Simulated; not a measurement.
An input:

```yaml
crystal:
  lattice:
    - [0.0, 4.5521904545, 4.5521904545]
    - [4.5521904545, 0.0, 4.5521904545]
    - [4.5521904545, 4.5521904545, 0.0]
  atoms:
    - { symbol: Yb, position: [0.125, 0.125, 0.125] }
    - { symbol: Yb, position: [0.875, 0.875, 0.875] }
hamiltonian:
  xc: revpbe
  pseudopotentials:
    kind: paw
    paw:
      Yb: "pseudopotentials/Yb.paw"
basis:
  ecutwfc: 420
  fft_grid_basis: typed
kpoints:
  mp_grid: { grid: [7, 7, 7], shift: [0, 0, 0] }
magnetization:
  spin_polarized: false
scf:
  occupations: { method: fermi_dirac, width: 0.1 }
  lower_state_search: "off"
output:
  stress: true
  write_density: true
  write_potential: true
  elf: true
  volumetric_format: npy
```

Output

```
band count auto-derived: 30 (N_el = 48.0; filled up to band 24; 29 by the electrons, moments and atoms)
Engine: dft, x86_64-unknown-linux-gnu
Pseudopotentials: kind: paw
Pseudopotential: Yb, paw, valence charge 24, recommended cutoff 420 eV (normal) 
Functional definition: revPBE
  parameter kappa = 1.245
  parameter beta = 0.06672455060314922
  exchange = pbe_x(kappa = kappa, mu = beta*pi^2/3)
  correlation = pbe_c(beta = beta)
Crystal: 2 atoms, lattice volume = 188.665 Å³
Basis set: ecut = 420 eV, 3695 PW (Γ)
Bands: 30, of which v1, the nominal top of the filled ones, is band 24 counted from 1 (23 counted from 0)
Symmetry: 48 space group operations
Space group: Fd-3m (ITA 227), of the structure as read, at distance tolerance 5.7e-5 Å
k-points: 20 of 343
Non-local potential: Yb, projectors of the file, l = 0: 3, l = 1: 2, l = 2: 2, l = 3: 3
PAW form: soft (Blöchl's): semilocal exchange-correlation on the pseudo side does not see the compensation charge
PAW frozen core: Yb, regenerated for the run's functional, and the local potential with it (the file was generated under x = pbe(κ = 0.804, μ = 0.2195149727645171), c = pbe(β = 0.06672455060314922))
PAW one-centre angular grid: Yb, 590 points (default); XC on 64 Gauss nodes
Initial density: superposition of atomic densities (neutral atoms: chi_scale 0, normalization atom), corrected by the library's trained network
Initial wavefunctions: pseudopotential atomic-orbital guess
Functional: x = revpbe(κ = 1.245, μ = 0.2195149727645171), c = pbe(β = 0.06672455060314922)
SCF iter   1: F=—  HF=-27605.341159 eV  |F-HF|=—  |Δ(HF+E_count)|=         —  Δρ=7.42e-3  dr2=9.94e-2  ethr=1.77e-3  ⟨swp⟩=5.7  Hψ=2501  notcnv=0
SCF iter   2: F=—  HF=-27606.223976 eV  |F-HF|=—  |Δ(HF+E_count)|=   8.83e-1  Δρ=1.19e-1  dr2=2.52e1  ethr=2.07e-4  ⟨swp⟩=3.1  Hψ=1758  notcnv=0  recentre
SCF iter   3: F=—  HF=-27605.317679 eV  |F-HF|=—  |Δ(HF+E_count)|=   9.06e-1  Δρ=6.55e-3  dr2=7.70e-2  ethr=2.07e-4  ⟨swp⟩=3.0  Hψ=1743  notcnv=0
SCF iter   4: F=—  HF=-27605.310038 eV  |F-HF|=—  |Δ(HF+E_count)|=   7.64e-3  Δρ=5.36e-3  dr2=5.34e-2  ethr=1.60e-4  ⟨swp⟩=1.1  Hψ=763  notcnv=0
SCF iter   5: F=—  HF=-27605.299673 eV  |F-HF|=—  |Δ(HF+E_count)|=   1.04e-2  Δρ=3.38e-3  dr2=2.24e-2  ethr=1.11e-4  ⟨swp⟩=1.0  Hψ=600  notcnv=0
SCF iter   6: F=—  HF=-27605.291179 eV  |F-HF|=—  |Δ(HF+E_count)|=   8.49e-3  Δρ=1.59e-3  dr2=3.08e-3  ethr=4.67e-5  ⟨swp⟩=2.5  Hψ=1035  notcnv=0
SCF iter   7: F=—  HF=-27605.290430 eV  |F-HF|=—  |Δ(HF+E_count)|=   7.49e-4  Δρ=2.17e-3  dr2=8.31e-3  ethr=6.41e-6  ⟨swp⟩=2.0  Hψ=972  notcnv=0  recentre
SCF iter   8: F=—  HF=-27605.290709 eV  |F-HF|=—  |Δ(HF+E_count)|=   2.79e-4  Δρ=2.34e-3  dr2=1.00e-2  ethr=6.41e-6  ⟨swp⟩=1.1  Hψ=602  notcnv=0
SCF iter   9: F=—  HF=-27605.290516 eV  |F-HF|=—  |Δ(HF+E_count)|=   1.93e-4  Δρ=1.94e-3  dr2=7.02e-3  ethr=6.41e-6  ⟨swp⟩=1.1  Hψ=603  notcnv=0
SCF iter  10: F=—  HF=-27605.289849 eV  |F-HF|=—  |Δ(HF+E_count)|=   6.68e-4  Δρ=1.80e-4  dr2=5.23e-5  ethr=6.41e-6  ⟨swp⟩=2.2  Hψ=1019  notcnv=0
SCF iter  11: F=—  HF=-27605.289886 eV  |F-HF|=—  |Δ(HF+E_count)|=   3.70e-5  Δρ=7.13e-5  dr2=7.78e-6  ethr=1.09e-7  ⟨swp⟩=3.0  Hψ=1177  notcnv=0
SCF iter  12: F=—  HF=-27605.289884 eV  |F-HF|=—  |Δ(HF+E_count)|=   1.16e-6  Δρ=9.96e-6  dr2=1.88e-7  ethr=1.62e-8  ⟨swp⟩=2.0  Hψ=788  notcnv=0
SCF iter  13: F=-27605.289884 eV  HF=-27605.289884 eV  |F-HF|=2.58e-10  |Δ(HF+E_count)|=   5.70e-8  Δρ=3.16e-6  dr2=1.57e-8  ethr=2.08e-10  ⟨swp⟩=11.3  Hψ=5212  notcnv=0
SCF 1 converged in 13 iterations: F = -27605.289884 eV  dr2 = 1.57e-8
SCF converged after 13 iterations
Free energy (F): -27605.289884 eV
Harris-Foulkes:  -27605.289884 eV  (|F-HF|=2.58e-10)
Internal energy: -27605.156531 eV  (E = F + TS)
E sigma→0 (E₀):  -27605.223208 eV
Entropy (-TS):   -0.133353 eV (-66.677 meV/atom)
Fermi energy:    2.840665 eV
--- Per-component energies (eV) ---
  E_band       = -392.708474
  E_kinetic    = 689.644824
  E_local      = -16891.304220  (includes V_loc(G=0)·N_el)
  E_nonlocal   = 1131.956636
  E_hartree    = 7432.720376
  E_xc         = -316.871340
  E_vxc        = -392.710309  (∫ρ·V_xc dr)
  E_paw        = -14743.660767  (= ΣΔE_a)
  E_vpaw       = 204.282864  (= ΣTr[D̂ρ^β])
  E_aug_tail   = 0.000006  (compensation charges beyond the density's cutoff)
  E_ewald      = -4907.435018
  E_core_change = -0.207027  (= ΣΔE_core)
  E_smearing   = -0.133353  (= −TS)
  E_closure    = 0.000000  (closes the sum)
  Σ components = -27605.289884   (vs F -27605.289884, Δ=0.00e0)
--- Stress (GPa, compression-positive) ---
       -0.176789      -0.000000      -0.000000
       -0.000000      -0.176789      -0.000000
        0.000000       0.000000      -0.176789
  P = ⅓ Tr σ = -0.1768 GPa (-1.768 kbar)
--- Band table (eV; the first three rows and the last of 20) ---
  k-point 0: bands = ["-49.4469", "-49.4424", "-21.9440", "-21.9440", "-21.9440", "-21.8936", "-21.8936", "-21.8936", "-0.4890", "2.2216", "2.2308", "2.2308", "2.2308", "2.2367", "2.2367", "2.2367", "2.2584", "2.2584", "2.2584", "2.2683", "2.2709", "2.2709", "2.2709", "3.7159", "3.7159", "3.7159", "4.0559", "4.0559", "4.4948", "4.4948"]
  k-point 1: bands = ["-49.4467", "-49.4426", "-21.9449", "-21.9449", "-21.9433", "-21.8943", "-21.8927", "-21.8927", "-0.3749", "2.2222", "2.2294", "2.2294", "2.2309", "2.2359", "2.2395", "2.2395", "2.2562", "2.2562", "2.2579", "2.2680", "2.2697", "2.2697", "2.2708", "3.3776", "3.7217", "3.7217", "4.0606", "4.0606", "4.2309", "4.5282"]
  k-point 2: bands = ["-49.4463", "-49.4430", "-21.9467", "-21.9467", "-21.9417", "-21.8962", "-21.8909", "-21.8909", "-0.0541", "2.2233", "2.2293", "2.2293", "2.2314", "2.2330", "2.2419", "2.2419", "2.2527", "2.2527", "2.2559", "2.2666", "2.2666", "2.2672", "2.2705", "2.6271", "3.7498", "3.7498", "3.8644", "4.0232", "4.0232", "4.6695"]
  k-point 19: bands = ["-49.4449", "-49.4443", "-21.9530", "-21.9516", "-21.9239", "-21.9141", "-21.8861", "-21.8847", "1.0514", "1.5242", "2.2302", "2.2316", "2.2318", "2.2340", "2.2397", "2.2439", "2.2454", "2.2500", "2.2530", "2.2547", "2.2598", "2.2614", "2.2665", "2.2686", "2.8103", "3.1333", "3.9648", "4.0381", "4.2760", "4.7259"]
```

The revPBE equation of state behind this (2 atoms in its input) took 2.8 s of wall time on 2 threads (processor not recorded). The program was a development build.
